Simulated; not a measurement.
An input:

```yaml
crystal:
  lattice:
    - [3.7430780262, 0.0, 0.0]
    - [-1.8715390131, 3.241600659, 0.0]
    - [0.0, 0.0, 6.0125493362]
  atoms:
    - { symbol: Er, position: [0.3333333333, 0.6666666667, 0.25], spin: 3.321 }
    - { symbol: Er, position: [0.6666666667, 0.3333333333, 0.75], spin: -2.629 }
hamiltonian:
  xc: r2scan
  pseudopotentials:
    kind: paw
    paw:
      Er: "pseudopotentials/Er.paw"
basis:
  ecutwfc: 500
  fft_grid_basis: typed
kpoints:
  mp_grid: { grid: [13, 13, 7], shift: [0, 0, 0] }
magnetization:
  spin_polarized: true
scf:
  occupations: { method: fermi_dirac, width: 0.05 }
output:
  stress: true
```

Output

```
Warning: where an SCF of this run starts from atoms to list the orders of its open shells, Er (site 0, from 0) starts with 2.52 μB on its 4f shell and 0.52 μB on its 5d shell, in the place of the 3.32 μB that the deck gives it: its open shells can hold no more by Hund's first rule. To start from spheres of the given moment, type scf.initial_density.shell_occupations: []
Engine: dft, x86_64-unknown-linux-gnu
Pseudopotentials: kind: paw
Pseudopotential: Er, paw, valence charge 22, recommended cutoff 500 eV (meta_gga) 
Functional definition: r2SCAN
  parameter k0 = 0.174
  parameter k1 = 0.065
  parameter a1 = 4.9479
  exchange = r2scan_x(k0 = k0, k1 = k1, a1 = a1)
  correlation = r2scan_c
Crystal: 2 atoms, lattice volume = 72.954 Å³
Basis set: ecut = 500 eV, 1809 PW (Γ), exchange–correlation on 120×120×180 points (64 copies of the dense FFT grid, shifted against one another)
Bands: 30, of which v1, the nominal top of the filled ones, is band 22 counted from 1 (21 counted from 0)
Symmetry: 12 space group operations
Space group: P-6m2 (ITA 187), of the structure as read, at distance tolerance 4.2e-5 Å
Magnetic group: BNS 187.209 (UNI 1439), of the structure as read, at distance tolerance 4.2e-5 Å
k-points: 84 of 1183 (time reversal used)
Non-local potential: Er, projectors of the file, l = 0: 3, l = 1: 2, l = 2: 2, l = 3: 3
PAW form: soft (Blöchl's): semilocal exchange-correlation on the pseudo side does not see the compensation charge
PAW frozen core: Er, regenerated for the run's functional (the file was generated under x = pbe(κ = 0.804, μ = 0.2195149727645171), c = pbe(β = 0.06672455060314922))
PAW one-centre angular grid: Er, 2702 points (default); XC on 160 Gauss nodes
Initial density: superposition of atomic densities (chi_scale 0.1, normalization cell)
Starting moments: Σ|m| = 5.95 μB on 2 of 2 sites
Initial wavefunctions: pseudopotential atomic-orbital guess
Functional: x = r2scan, c = r2scan; τ floored in thin density (d = 2e-4 eV/Å³)
iter 1 solved again at ethr=2.83e-4 eV; its pass at ethr=3.10e-3 eV (dr2=1.25e-1 eV) is discarded
SCF iter   1: F=—  HF=-24194.613945 eV  |F-HF|=—  |Δ(HF+E_count)|=         —  Δρ=9.81e-3 (↑9.81e-3 ↓9.54e-3)  dr2=1.24e-1  dr2_τ=4.13e-3  dr2_m=3.07e-2  M=0.257 μB ∫|m|=5.290 μB  β_m=0.80  ethr=2.83e-4  ⟨swp⟩=1.6  Hψ=25102  notcnv=0
Mixer restart at iter 1: flushing history
spin=Collinear: Kerker preconditioning applied to the charge; magnetization (m = ρ↑ − ρ↓) channel mixes plain (no charge-response kernel on spin).
...
SCF iter   7: F=-24198.407035 eV  HF=-24198.407035 eV  |F-HF|=4.42e-9  |Δ(HF+E_count)|=   1.30e-9  Δρ=1.57e-6 (↑9.38e-7 ↓1.57e-6)  dr2=4.71e-9  dr2_τ=4.46e-12  dr2_m=5.85e-10  M=1.156 μB ∫|m|=6.612 μB  ethr=1.93e-10  ⟨swp⟩=1.1  Hψ=25251  notcnv=0
SCF iter   8: F=-24198.407035 eV  HF=-24198.407035 eV  |F-HF|=4.47e-9  |Δ(HF+E_count)|=  2.18e-11  Δρ=1.57e-6 (↑9.41e-7 ↓1.57e-6)  dr2=4.74e-9  dr2_τ=4.66e-12  dr2_m=5.81e-10  M=1.156 μB ∫|m|=6.612 μB  ethr=1.07e-11  ⟨swp⟩=1.6  Hψ=33788  notcnv=0
SCF 2 converged in 8 iterations: F = -24198.407035 eV  dr2 = 4.74e-9
iter 1 solved again at ethr=1.08e-11 eV; its pass at ethr=3.10e-3 eV (dr2=4.77e-9 eV) is discarded
SCF iter   1: F=-24198.407035 eV  HF=-24198.407035 eV  |F-HF|=4.47e-9  |Δ(HF+E_count)|=         —  Δρ=1.57e-6 (↑9.43e-7 ↓1.57e-6)  dr2=4.74e-9  dr2_τ=4.77e-12  dr2_m=5.82e-10  M=1.156 μB ∫|m|=6.612 μB  β_m=1.20  ethr=1.08e-11  ⟨swp⟩=1.0  Hψ=58955  notcnv=0
spin=Collinear: Kerker preconditioning applied to the charge; magnetization (m = ρ↑ − ρ↓) channel mixes plain (no charge-response kernel on spin).
SCF iter   2: F=-24198.407034 eV  HF=-24198.407035 eV  |F-HF|=3.56e-7  |Δ(HF+E_count)|=   4.39e-9  Δρ=1.50e-5 (↑1.41e-5 ↓1.50e-5)  dr2=3.20e-7  dr2_τ=6.66e-11  dr2_m=7.40e-8  M=1.156 μB ∫|m|=6.612 μB  β_m=1.20  ethr=1.08e-11  ⟨swp⟩=4.2  Hψ=34060  notcnv=0  κ⁻¹=1.0e0(r=1)
SCF iter   3: F=-24198.407035 eV  HF=-24198.407035 eV  |F-HF|=2.07e-8  |Δ(HF+E_count)|=   3.66e-9  Δρ=3.43e-6 (↑3.43e-6 ↓2.99e-6)  dr2=1.92e-8  dr2_τ=3.48e-12  dr2_m=3.64e-9  M=1.156 μB ∫|m|=6.612 μB  ethr=1.08e-11  ⟨swp⟩=1.5  Hψ=33947  notcnv=0
SCF 3 converged in 3 iterations: F = -24198.407035 eV  dr2 = 1.92e-8
Symmetry: 2 space group operations
k-points: 322 of 1183 (time reversal used)
iter 1 solved again at ethr=4.36e-11 eV; its pass at ethr=2.27e-6 eV (dr2=1.92e-8 eV) is discarded
SCF iter   1: F=-24198.407035 eV  HF=-24198.407035 eV  |F-HF|=2.07e-8  |Δ(HF+E_count)|=         —  Δρ=3.43e-6 (↑3.43e-6 ↓2.99e-6)  dr2=1.92e-8  dr2_τ=3.45e-12  dr2_m=3.64e-9  M=1.156 μB ∫|m|=6.612 μB  ethr=4.36e-11  ⟨swp⟩=1.0  Hψ=116226  notcnv=0
spin=Collinear: Kerker preconditioning applied to the charge; magnetization (m = ρ↑ − ρ↓) channel mixes plain (no charge-response kernel on spin).
SCF iter   2: F=-24185.616373 eV  HF=-24198.949334 eV  |F-HF|=1.33e1  |Δ(HF+E_count)|=   5.42e-1  Δρ=1.11e-1 (↑1.11e-1 ↓3.36e-2)  dr2=1.17e1  dr2_τ=3.10e-3  dr2_m=2.09e0  M=2.058 μB ∫|m|=5.836 μB  ethr=3.30e-6  ⟨swp⟩=2.7  Hψ=160469  notcnv=0
SCF iter   3: F=-24198.706224 eV  HF=-24198.752361 eV  |F-HF|=4.61e-2  |Δ(HF+E_count)|=   1.97e-1  Δρ=4.94e-3 (↑2.62e-3 ↓4.94e-3)  dr2=6.20e-2  dr2_τ=1.85e-4  dr2_m=4.55e-3  M=1.115 μB ∫|m|=6.711 μB  ethr=3.72e-6  ⟨swp⟩=2.8  Hψ=110094  notcnv=0
SCF iter   4: F=-24198.774389 eV  HF=-24198.776704 eV  |F-HF|=2.31e-3  |Δ(HF+E_count)|=   2.43e-2  Δρ=8.32e-4 (↑8.32e-4 ↓7.49e-4)  dr2=2.33e-3  dr2_τ=1.10e-5  dr2_m=1.42e-4  M=1.116 μB ∫|m|=6.708 μB  ethr=2.27e-6  ⟨swp⟩=2.2  Hψ=85078  notcnv=0
SCF iter   5: F=-24198.778875 eV  HF=-24198.778899 eV  |F-HF|=2.40e-5  |Δ(HF+E_count)|=   2.20e-3  Δρ=1.90e-4 (↑1.82e-4 ↓1.90e-4)  dr2=5.03e-5  dr2_τ=7.40e-7  dr2_m=9.43e-6  M=1.121 μB ∫|m|=6.695 μB  ethr=2.27e-6  ⟨swp⟩=2.7  Hψ=75977  notcnv=0
SCF iter   6: F=-24198.782877 eV  HF=-24198.782994 eV  |F-HF|=1.17e-4  |Δ(HF+E_count)|=   4.09e-3  Δρ=4.08e-4 (↑1.62e-4 ↓4.08e-4)  dr2=1.07e-4  dr2_τ=8.89e-7  dr2_m=3.08e-5  M=1.105 μB ∫|m|=6.679 μB  ethr=2.31e-7  ⟨swp⟩=2.5  Hψ=89753  notcnv=0
SCF iter   7: F=-24198.783814 eV  HF=-24198.783929 eV  |F-HF|=1.16e-4  |Δ(HF+E_count)|=   9.35e-4  Δρ=2.68e-4 (↑2.38e-4 ↓2.68e-4)  dr2=9.48e-5  dr2_τ=1.48e-7  dr2_m=2.01e-5  M=1.093 μB ∫|m|=6.675 μB  ethr=6.49e-7  ⟨swp⟩=2.3  Hψ=73202  notcnv=0
SCF iter   8: F=-24198.783950 eV  HF=-24198.784095 eV  |F-HF|=1.44e-4  |Δ(HF+E_count)|=   1.65e-4  Δρ=3.31e-4 (↑3.31e-4 ↓1.61e-4)  dr2=1.37e-4  dr2_τ=8.55e-8  dr2_m=2.09e-5  M=1.102 μB ∫|m|=6.677 μB  ethr=4.56e-7  ⟨swp⟩=2.4  Hψ=57706  notcnv=0
SCF iter   9: F=-24198.784070 eV  HF=-24198.784125 eV  |F-HF|=5.55e-5  |Δ(HF+E_count)|=   3.02e-5  Δρ=1.94e-4 (↑1.94e-4 ↓1.25e-4)  dr2=4.71e-5  dr2_τ=1.47e-8  dr2_m=7.88e-6  M=1.098 μB ∫|m|=6.682 μB  ethr=5.53e-7  ⟨swp⟩=1.8  Hψ=46111  notcnv=0
SCF iter  10: F=-24198.784124 eV  HF=-24198.784125 eV  |F-HF|=5.03e-7  |Δ(HF+E_count)|=   1.62e-7  Δρ=1.46e-5 (↑1.46e-5 ↓1.00e-5)  dr2=4.93e-7  dr2_τ=1.81e-9  dr2_m=3.94e-8  M=1.100 μB ∫|m|=6.681 μB  ethr=2.08e-7  ⟨swp⟩=1.4  Hψ=41585  notcnv=0
```

The calculation hadn't finished when its time ran out.

The f occupation was not exhaustively searched.

Time and hardware: the r2SCAN equation of state behind this (2 atoms in its input) was stopped at its time limit after 11 min of wall time on 4 threads (processor not recorded). The program was a development build.
